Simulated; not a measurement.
CoP: the effect of Hubbard term

Crystal: CoP.

```xyz
2
Lattice="0.0000 2.3108 2.3108 2.3108 0.0000 2.3108 2.3108 2.3108 0.0000" Properties=species:S:1:pos:R:3 pbc="T T T"
Co    2.3108    2.3108    2.3108
P     0.0000    0.0000    0.0000
```

The cell was built by a generator and needn't be a form met in nature.

Alike in all runs:

* Program: an electronic-structure code
* Task: projected density of states
* Functional: r2SCAN
* Potentials or basis: built-in PAW
* Cutoff: 500 eV (not typed: the program's choice for these potentials)
* k mesh: 10 × 10 × 10
* Occupations: fermi-dirac, width 0.05 eV
* Spin: collinear spin, ferromagnetic start
* Starting moments: [2.0, 0.0] μB
* Hubbard projectors: ortho-atomic (the default)
* Double counting: fll (the default)

```csv
Hubbard term,pressure (GPa),moment (μB)
Co d U = 1 eV,-0.9,0.18
Co d U = 2 eV,4.1,0.47
Co d U = 6 eV,?,?
Co d U = 8 eV,44.2,2.10
```

Question: What does the run with Hubbard term Co d U = 6 eV give?

Answer: Pressure 36.2 GPa; moment 2.07 μB.

Worked out: A straight line through the other rows of the pressure, of slope 6.53 GPa per eV, gives 31.0 GPa, against the run's 36.2. A straight line through the other rows of the moment, of slope 0.273 μB per eV, gives 1.55 μB, against the run's 2.07.

Caveats: the magnetic or orbital state may not be the lowest; the PAW data sets come from PBE, with cores solved anew for the run's functional, which leaves a small shift of forces and pressure; the U is typed as a test and isn't derived for this compound; the density of states is complete only up to the lowest level of the last band computed; a cell with one magnetic atom can't hold antiferromagnetic order, which such compounds often take (some runs); the pressure on the cell as given is tens of GPa (some runs); the starting moments weren't kept (some runs).

Run times: 4 timed runs behind this (inputs of 2 atoms) took 1.7 to 3.3 min of wall time each, on 2 threads of Arm Neoverse V1. Launch command: `dft run input.yaml --threads 2 --pin off --max-ram 5632MiB --backend cpu --events-out ev --progress --plain --runs-dir out`. The hosts were shared, and the program was a development build.
